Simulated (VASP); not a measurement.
# AlGaAs2 (P-4m2) in VASP: a series of runs

One crystal, AlGaAs2, is run at these levels: PBEsol; tasks: phonons, dielectric tensor.

Everything below comes from runs of VASP 6.6.1. Logs are shortened: lines on timing, memory, paths and dates and some standing lists are left out, and cuts for length are marked.

## (1) The structure

The structure is tetragonal, space group P-4m2 (No. 115). The conventional cell has a = 4.012 Å, b = 4.012 Å, c = 5.673 Å, α = 90.00°, β = 90.00°, γ = 90.00°. Around Al (site symmetry -4m2) lie 4 As at 2.46 Å. Ga (site symmetry -4m2) has 4 As at 2.46 Å as nearest neighbours. As (site symmetry 2mm) is surrounded by 2 Al at 2.46 Å and 2 Ga at 2.46 Å.

The cell was built by a generator and needn't be a form met in nature.

## (2) Phonons, PBEsol

The input, POSCAR:

```
AlGaAs2
1.0
    5.6738468644      0.0000000000      0.0000000000
    0.0000000000     -5.6738468644      0.0000000000
    0.0000000000      0.0000000000     -5.6726712626
  Al              Ga              As
     2     2     4
Direct
     0.0000000000000000    0.5000000000000000    0.5000000000000000
     0.5000000000000000    0.0000000000000000    0.5000000000000000
     0.5000000000000000    0.5000000000000000    0.0000000000000000
     0.0000000000000000    0.0000000000000000    0.0000000000000000
     0.2500000000000000    0.2500000000000000    0.2500094901814691
     0.7500000000000000    0.7500000000000000    0.2500094901814691
     0.7500000000000000    0.2500000000000000    0.7499905098185309
     0.2500000000000000    0.7500000000000000    0.7499905098185309
```

The input, INCAR.step1:

```
SYSTEM = AlGaAs2
PREC = Accurate
ENCUT = 600
EDIFF = 1E-8
ISMEAR = 0
SIGMA = 0.03
LREAL = .FALSE.
LASPH = .TRUE.
NELM = 80
ALGO = Fast
ISIF = 3
LWAVE = .FALSE.
LCHARG = .FALSE.
GGA = PS
KPAR = 4
IBRION = 2
NSW = 40
EDIFFG = -0.002
```

The input, INCAR.step2:

```
SYSTEM = AlGaAs2
PREC = Accurate
ENCUT = 600
EDIFF = 1E-8
ISMEAR = 0
SIGMA = 0.03
LREAL = .FALSE.
LASPH = .TRUE.
NELM = 80
ALGO = Fast
ISIF = 2
LWAVE = .FALSE.
LCHARG = .FALSE.
GGA = PS
KPAR = 4
IBRION = 6
NFREE = 2
POTIM = 0.015
NSW = 1
```

The input, KPOINTS:

```
Automatic mesh
0
G
  4 4 4
  0 0 0
```

Potentials or basis: VASP PAW PBE potentials, release 64 (Al, Ga_d, As).

Command:

```console
cat potpaw_PBE.64/Al/POTCAR potpaw_PBE.64/Ga_d/POTCAR potpaw_PBE.64/As/POTCAR > POTCAR
cp INCAR.step1 INCAR
mpirun -np 4 vasp_std > vasp.out
cp CONTCAR POSCAR
cp INCAR.step2 INCAR
mpirun -np 4 vasp_std > vasp.out
```

OUTCAR:

```text
SYSTEM = AlGaAs2
   PREC = Accurate
   ENCUT = 600
   EDIFF = 1E-8
   ISMEAR = 0
   LREAL = .FALSE.
   LASPH = .TRUE.
   NELM = 80
   ISIF = 2
   GGA = PS
   IBRION = 6
   NFREE = 2
   POTIM = 0.015
   NSW = 1

 ion  position               nearest neighbor table
   1  0.000  0.500  0.500-   5 2.46   6 2.46   7 2.46   8 2.46
   2  0.500  0.000  0.500-   5 2.46   6 2.46   7 2.46   8 2.46
   3  0.500  0.500  0.000-   5 2.46   6 2.46   7 2.46   8 2.46
   4  0.000  0.000  0.000-   5 2.46   6 2.46   7 2.46   8 2.46
   5  0.250  0.250  0.250-   1 2.46   2 2.46   3 2.46   4 2.46
   6  0.750  0.750  0.250-   1 2.46   2 2.46   3 2.46   4 2.46
   7  0.750  0.250  0.750-   1 2.46   2 2.46   3 2.46   4 2.46
   8  0.250  0.750  0.750-   1 2.46   2 2.46   3 2.46   4 2.46
[... 7 lines left out ...]
 A1 = (   5.6742817083,   0.0000000000,   0.0000000000)
 A2 = (   0.0000000000,  -5.6742817083,   0.0000000000)
 A3 = (   0.0000000000,   0.0000000000,  -5.6708747116)

Analysis of symmetry for initial positions (statically):
=====================================================================
 Subroutine PRICEL returns following result:

  LATTYP: Found a simple tetragonal cell.
 ALAT       =     4.0123230743
 C/A-ratio  =     1.4133644292

  Lattice vectors:

 A1 = (   2.8371408541,   2.8371408541,   0.0000000000)
 A2 = (   2.8371408541,  -2.8371408541,   0.0000000000)
 A3 = (   0.0000000000,   0.0000000000,  -5.6708747116)

   2 primitive cells build up your supercell.

 Routine SETGRP: Setting up the symmetry group for a
 simple tetragonal supercell.

 Subroutine GETGRP returns: Found  8 space group operations
 (whereof  8 operations were pure point group operations)
 out of a pool of 16 trial point group operations.

The static configuration has the point symmetry D_2d.

Analysis of symmetry for dynamics (positions and initial velocities):
=====================================================================
 Subroutine PRICEL returns following result:

  LATTYP: Found a simple tetragonal cell.
 ALAT       =     4.0123230743
 C/A-ratio  =     1.4133644292

  Lattice vectors:

 A1 = (   2.8371408541,   2.8371408541,   0.0000000000)
 A2 = (   2.8371408541,  -2.8371408541,   0.0000000000)
 A3 = (   0.0000000000,   0.0000000000,  -5.6708747116)

   2 primitive cells build up your supercell.

 Routine SETGRP: Setting up the symmetry group for a
 simple tetragonal supercell.

 Subroutine GETGRP returns: Found  8 space group operations
 (whereof  8 operations were pure point group operations)
 out of a pool of 16 trial point group operations.

The dynamic configuration has the point symmetry D_2d.

 Subroutine INISYM returns: Found  8 space group operations
 (whereof  8 operations are pure point group operations),
 and found     2 'primitive' translations

----------------------------------------------------------------------------------------

                                     Primitive cell

  volume of cell :      91.2939

  direct lattice vectors                    reciprocal lattice vectors
     2.837140854  2.837140854  0.000000000     0.176233760  0.176233760  0.000000000
     2.837140854 -2.837140854  0.000000000     0.176233760 -0.176233760  0.000000000
     0.000000000  0.000000000 -5.670874712     0.000000000  0.000000000 -0.176339639

[... 83 lines left out ...]
   NSW    =    133    number of steps for IOM
   IBRION =      6    ionic relax: 0-MD 1-quasi-New 2-CG
   NFREE  =      2    steps in history (QN), initial steepest desc. (CG)
   ISIF   =      2    stress and relaxation
   ISYM   =      2    0-nonsym 1-usesym 2-fastsym
   POTIM  = 0.0150    time-step for ionic-motion
   TEBEG  =    0.0;   TEEND  =   0.0 temperature during run
   PSTRESS=    0.0 pullay stress
   NELECT =      52.0000    total number of electrons
   NUPDOWN=      -1.0000    fix difference up-down
   EMIN   =  10.00;   EMAX   =-10.00  energy-range for DOS
   EFERMI =   0.00;   METHOD = LEGACY
   ISMEAR =     0;   SIGMA  =   0.03  broadening in eV -4-tet -1-fermi 0-gaus
   EFERMI_NEDOS =   21; number of points for ismear=-14 and -15
   IALGO  =     68    algorithm
   IMIX   =      4    mixing-type and parameters
     AMIX     =   0.40;   BMIX     =  1.00
     AMIX_MAG =   1.60;   BMIX_MAG =  1.00
  volume/ion in A,a.u.               =      22.82       154.02
  Fermi-wavevector in a.u.,A,eV,Ry     =   1.077090  2.035405 15.784430  1.160123
  Thomas-Fermi vector in A             =   2.212992
   LORBIT       =      0    0 simple, 1 ext, 2 COOP (PROOUT), +10 PAW based schemes
   GGA     = PS    functional components
   LHFCALC =     F    Hartree Fock is set to
   AEXX    =    0.0000 exact exchange contribution
   IVDW    =     0    specifies the selected vdW correction
   LEPSILON=     F    determine dielectric tensor
   LRPA    =     F    only Hartree local field effects (RPA)
 finite differences with symmetry
 non-spin polarized calculation
 RMM-DIIS sequential band-by-band and
 Gauss-broadening in eV      SIGMA  =   0.03
  energy-cutoff  :      600.00
  volume of cell :      182.59
 maximum number of plane-waves:      6126
 NGX is ok and might be reduce to    48
   NGX = 23   NGY = 23   NGZ = 23

--------------------------------------- Ionic step        1  -------------------------------------------

 number of electron      52.0000001 magnetization

 Free energy of the ion-electron system (eV)
  ---------------------------------------------------
  ext. energy  EPLUGINS =         0.00000000
  ---------------------------------------------------
  free energy    TOTEN  =       -38.26678425 eV

  energy without entropy =      -38.26678425  energy(sigma->0) =      -38.26678425

------------------------ aborting loop because EDIFF is reached ----------------------------------------

  FORCE on cell =-STRESS in cart. coord.  units (eV):
  Direction    XX          YY          ZZ          XY          YZ          ZX
  --------------------------------------------------------------------------------------
  -------------------------------------------------------------------------------------
  Total        0.0041669      0.0041669     -0.0126317      0.0000000      0.0000000      0.0000000
  in kB        0.0365638      0.0365638     -0.1108406      0.0000000      0.0000000      0.0000000
  external PRESSURE =      -0.0125710 kB  Pullay stress =       0.0000000 kB
[... 107 lines left out ...]
  FREE ENERGIE OF THE ION-ELECTRON SYSTEM (eV)
  ---------------------------------------------------
  free  energy   TOTEN  =       -38.2656465719 eV

  energy  without entropy=      -38.2656465719  energy(sigma->0) =      -38.26564657

[... ionic steps 4 to 10 ...]

--------------------------------------- Ionic step       11  -------------------------------------------

 number of electron      52.0000002 magnetization

------------------------ aborting loop because EDIFF is reached ----------------------------------------
[... 79 lines left out ...]
--------------------------------------- Ionic step       13  -------------------------------------------

 number of electron      52.0000002 magnetization

 Free energy of the ion-electron system (eV)
  ---------------------------------------------------
  ext. energy  EPLUGINS =         0.00000000
  ---------------------------------------------------
  free energy    TOTEN  =       -38.26562872 eV

  energy without entropy =      -38.26562872  energy(sigma->0) =      -38.26562872

 E-fermi :   3.9088     XC(G=0):  -9.4489

 val. band max:        3.7350124049   @ k =   0.0000   0.0000   0.0000
 cond. band min:       4.7224482727   @ k =   0.5000   0.5000   0.5000
 fundamental gap:      0.9874358678
 Fermi energy:         3.9087607751

 k-point     1 :       0.0000    0.0000    0.0000
  band No.  band energies     occupation
      1     -10.8977      2.00000
      2     -10.8769      2.00000
      3     -10.8754      2.00000
      4     -10.8222      2.00000
      5     -10.8214      2.00000
      6     -10.7971      2.00000
[... 738 lines left out ...]
  FREE ENERGIE OF THE ION-ELECTRON SYSTEM (eV)
  ---------------------------------------------------
  free  energy   TOTEN  =       -38.2656287152 eV

  energy  without entropy=      -38.2656287152  energy(sigma->0) =      -38.26562872

 INTERNAL STRAIN TENSORS FROM DISPLACED ATOMS
 ============================================

 INTERNAL STRAIN TENSOR FOR ION    1 for displacements in x,y,z  (eV/Angst):
          X           Y           Z          XY          YZ          ZX
  --------------------------------------------------------------------------------
  x     0.00000     0.00000     0.00000     0.00000     8.04064     0.00000
  y     0.00000     0.00000    -0.00000     0.00000     0.00000     8.04064
  z     0.00000     0.00000     0.00000     7.87251     0.00000     0.00000

 INTERNAL STRAIN TENSOR FOR ION    8 for displacements in x,y,z  (eV/Angst):
          X           Y           Z          XY          YZ          ZX
  --------------------------------------------------------------------------------
  x     0.00000     0.00000     0.00000     0.00000    -7.57439     0.10118
  y    -0.00000     0.00000    -0.00000    -0.00000     0.10118    -7.57439
  z     0.64661     0.64661    -0.65038    -7.48119    -0.00000     0.00000

 Eigenvectors and eigenvalues of the dynamical matrix
 ----------------------------------------------------

   1 f  =   11.024924 THz    69.271639 2PiTHz  367.751873 cm-1    45.595401 meV
             X         Y         Z           dx          dy          dz
      0.000000 -2.837141 -2.835437    -0.000000    0.000000    0.660883
      2.837141  0.000000 -2.835437     0.000000   -0.000000    0.660883
      2.837141 -2.837141  0.000000     0.000000    0.000000   -0.049773
      0.000000  0.000000  0.000000    -0.000000   -0.000000   -0.049773
      1.418570 -1.418570 -1.418038    -0.000000   -0.000000   -0.174294
      4.255711 -4.255711 -1.418038     0.000000   -0.000000   -0.174294
      4.255711 -1.418570 -4.252837    -0.000000    0.000000   -0.174294
      1.418570 -4.255711 -4.252837     0.000000   -0.000000   -0.174294
[... 243 lines left out ...]
  24 f/i=    0.002278 THz     0.014312 2PiTHz    0.075982 cm-1     0.009421 meV
             X         Y         Z           dx          dy          dz
      0.000000 -2.837141 -2.835437    -0.000000    0.000000    0.233949
      2.837141  0.000000 -2.835437    -0.000000    0.000000    0.233949
      2.837141 -2.837141  0.000000    -0.000000    0.000000    0.375846
      0.000000  0.000000  0.000000    -0.000000    0.000000    0.375846
      1.418570 -1.418570 -1.418038    -0.000000    0.000000    0.389876
      4.255711 -4.255711 -1.418038    -0.000000    0.000000    0.389876
      4.255711 -1.418570 -4.252837    -0.000000    0.000000    0.389876
      1.418570 -4.255711 -4.252837    -0.000000    0.000000    0.389876

 ELASTIC MODULI CONTR FROM IONIC RELAXATION (kBar)
 Direction    XX          YY          ZZ          XY          YZ          ZX
 --------------------------------------------------------------------------------
 XX          -1.1778     -1.1778      1.1847     -0.0000      0.0000     -0.0000
 YY          -1.1778     -1.1778      1.1847     -0.0000      0.0000     -0.0000
 ZZ           1.1847      1.1847     -1.1916      0.0000     -0.0000      0.0000
 XY          -0.0000     -0.0000      0.0000   -215.8015      0.0000      0.0000
 YZ           0.0000      0.0000     -0.0000      0.0000   -220.4965     -0.0000
 ZX          -0.0000     -0.0000      0.0000      0.0000     -0.0000   -220.4965
 --------------------------------------------------------------------------------
```

Run time: 16 min. Hardware: 4 MPI ranks of Intel Xeon Platinum 8488C (Sapphire Rapids), shared host; peak memory 0.68 GiB.

What came out:

- Highest phonon frequency at Γ, LO-TO splitting left out: 368 cm⁻¹

Phonon frequencies in cm⁻¹ (negative: imaginary):
```
              q point                                                                          frequencies
(0.000, 0.000, 0.000)  0 0 0 70 82 82 83 83 96 208 213 216 237 237 241 247 247 248 332 350 350 358 358 368
```

Caveat: the PAW data sets were made with another functional, which shifts forces and pressure a little.

## (3) Dielectric tensor, PBEsol

The input, INCAR:

```
SYSTEM = AlGaAs2
PREC = Accurate
ENCUT = 600
EDIFF = 1E-8
ISMEAR = 0
SIGMA = 0.03
LREAL = .FALSE.
LASPH = .TRUE.
NELM = 80
ALGO = Fast
ISIF = 2
LWAVE = .FALSE.
LCHARG = .FALSE.
GGA = PS
LEPSILON = .TRUE.
KPAR = 4
```

The input, KPOINTS:

```
Automatic mesh
0
Monkhorst
  6 6 6
  0 0 0
```

The input, POSCAR:

```
AlGaAs2                                 
1.0
    5.6742817083      0.0000000000      0.0000000000
    0.0000000000     -5.6742817083     -0.0000000000
    0.0000000000      0.0000000000     -5.6708747116
  Al              Ga              As            
     2     2     4
Direct
     0.0000000000000000    0.5000000000000000    0.5000000000000000
     0.5000000000000000    0.0000000000000000    0.5000000000000000
     0.5000000000000000    0.5000000000000000    0.0000000000000000
     0.0000000000000000    0.0000000000000000    0.0000000000000000
     0.2500000000000000    0.2500000000000000    0.2500563254431046
     0.7500000000000000    0.7500000000000000    0.2500563254431046
     0.7500000000000000    0.2500000000000000    0.7499436745568954
     0.2500000000000000    0.7500000000000000    0.7499436745568954
```

Potentials or basis: VASP PAW PBE potentials, release 64 (Al, Ga_d, As).

Command:

```console
cat potpaw_PBE.64/Al/POTCAR potpaw_PBE.64/Ga_d/POTCAR potpaw_PBE.64/As/POTCAR > POTCAR
mpirun -np 4 vasp_std > vasp.out
```

OUTCAR:

```text
SYSTEM = AlGaAs2
   PREC = Accurate
   ENCUT = 600
   EDIFF = 1E-8
   ISMEAR = 0
   LREAL = .FALSE.
   LASPH = .TRUE.
   NELM = 80
   ISIF = 2
   GGA = PS
   LEPSILON = .TRUE.

 ion  position               nearest neighbor table
   1  0.000  0.500  0.500-   5 2.46   6 2.46   7 2.46   8 2.46
   2  0.500  0.000  0.500-   5 2.46   6 2.46   7 2.46   8 2.46
   3  0.500  0.500  0.000-   5 2.46   6 2.46   7 2.46   8 2.46
   4  0.000  0.000  0.000-   5 2.46   6 2.46   7 2.46   8 2.46
   5  0.250  0.250  0.250-   1 2.46   2 2.46   3 2.46   4 2.46
   6  0.750  0.750  0.250-   1 2.46   2 2.46   3 2.46   4 2.46
   7  0.750  0.250  0.750-   1 2.46   2 2.46   3 2.46   4 2.46
   8  0.250  0.750  0.750-   1 2.46   2 2.46   3 2.46   4 2.46
[... 7 lines left out ...]
 A1 = (   5.6742817083,   0.0000000000,   0.0000000000)
 A2 = (   0.0000000000,  -5.6742817083,   0.0000000000)
 A3 = (   0.0000000000,   0.0000000000,  -5.6708747116)

Analysis of symmetry for initial positions (statically):
=====================================================================
 Subroutine PRICEL returns following result:

  LATTYP: Found a simple tetragonal cell.
 ALAT       =     4.0123230743
 C/A-ratio  =     1.4133644292

  Lattice vectors:

 A1 = (   2.8371408541,   2.8371408542,   0.0000000000)
 A2 = (   2.8371408541,  -2.8371408541,   0.0000000000)
 A3 = (   0.0000000000,   0.0000000000,  -5.6708747116)

   2 primitive cells build up your supercell.

 Routine SETGRP: Setting up the symmetry group for a
 simple tetragonal supercell.
[... 867 lines left out ...]
    -0.00097 -0.73020  0.00000
    -0.73020 -0.00097  0.00000
     0.00000  0.00000  0.00198

 MACROSCOPIC STATIC DIELECTRIC TENSOR (including local field effects in DFT)
 ------------------------------------------------------
          11.620926     0.000000     0.000000
           0.000000    11.620926     0.000000
           0.000000     0.000000    11.576197
 ------------------------------------------------------

 PIEZOELECTRIC TENSOR (including local field effects)  for field in x, y, z        (e  Angst)
          XX          YY          ZZ          XY          YZ          ZX
  --------------------------------------------------------------------------------
  x     0.00000     0.00000     0.00000     0.00000    -8.33374     0.00000
  y     0.00000     0.00000     0.00000     0.00000     0.00000    -8.33373
  z     0.00000     0.00000     0.00000    -8.32153     0.00000     0.00000

 PIEZOELECTRIC TENSOR (including local field effects)  for field in x, y, z        (C/m^2)
          XX          YY          ZZ          XY          YZ          ZX
  --------------------------------------------------------------------------------
  x     0.00000     0.00000     0.00000     0.00000    -0.73127     0.00000
  y     0.00000     0.00000     0.00000     0.00000     0.00000    -0.73127
  z     0.00000     0.00000     0.00000    -0.73020     0.00000     0.00000

 BORN EFFECTIVE CHARGES (including local field effects) (in |e|, cummulative output)
 ---------------------------------------------------------------------------------
 ion    1
    1     1.99051     0.00000    -0.00000
    2     0.00000     1.99051     0.00000
    3     0.00000     0.00000     2.12971
 ion    2
    1     1.99051     0.00000    -0.00000
    2     0.00000     1.99051     0.00000
    3     0.00000     0.00000     2.12971
 ion    3
    1     2.23969     0.00000     0.00000
    2     0.00000     2.23969     0.00000
    3     0.00000     0.00000     2.20735
 ion    4
    1     2.23969     0.00000     0.00000
    2     0.00000     2.23969     0.00000
    3     0.00000     0.00000     2.20735
 ion    5
    1    -2.11510     0.06554     0.00000
    2     0.06554    -2.11510     0.00000
    3     0.00000     0.00000    -2.16853
 ion    6
    1    -2.11510     0.06554     0.00000
    2     0.06554    -2.11510     0.00000
    3     0.00000     0.00000    -2.16853
 ion    7
    1    -2.11510    -0.06554     0.00000
    2    -0.06554    -2.11510     0.00000
    3     0.00000     0.00000    -2.16853
 ion    8
    1    -2.11510    -0.06554     0.00000
    2    -0.06554    -2.11510     0.00000
    3     0.00000     0.00000    -2.16853
```

It took 14 min on 4 MPI ranks of Intel Xeon Platinum 8488C (Sapphire Rapids), shared host; peak memory 1 GiB.

Results:

```yaml
Electronic_dielectric_tensor_diagonal: 11.62, 11.62, 11.58
Born_charges_mean_of_the_diagonal: Al +2.04; Ga +2.23; As -2.13 e
```

Electronic dielectric tensor:
```
11.62  0.00  0.00
 0.00 11.62  0.00
 0.00  0.00 11.58
```

Born effective charge tensors (e):
atom 1, Al
```
1.99 0.00 0.00
0.00 1.99 0.00
0.00 0.00 2.13
```
atom 2, Al
```
1.99 0.00 0.00
0.00 1.99 0.00
0.00 0.00 2.13
```
atom 3, Ga
```
2.24 0.00 0.00
0.00 2.24 0.00
0.00 0.00 2.21
```
atom 4, Ga
```
2.24 0.00 0.00
0.00 2.24 0.00
0.00 0.00 2.21
```
atom 5, As
```
-2.12  0.07  0.00
 0.07 -2.12  0.00
 0.00  0.00 -2.17
```
atom 6, As
```
-2.12  0.07  0.00
 0.07 -2.12  0.00
 0.00  0.00 -2.17
```
atom 7, As
```
-2.12 -0.07  0.00
-0.07 -2.12  0.00
 0.00  0.00 -2.17
```
atom 8, As
```
-2.12 -0.07  0.00
-0.07 -2.12  0.00
 0.00  0.00 -2.17
```

Caveat: the PAW data sets were made with another functional, which shifts forces and pressure a little.
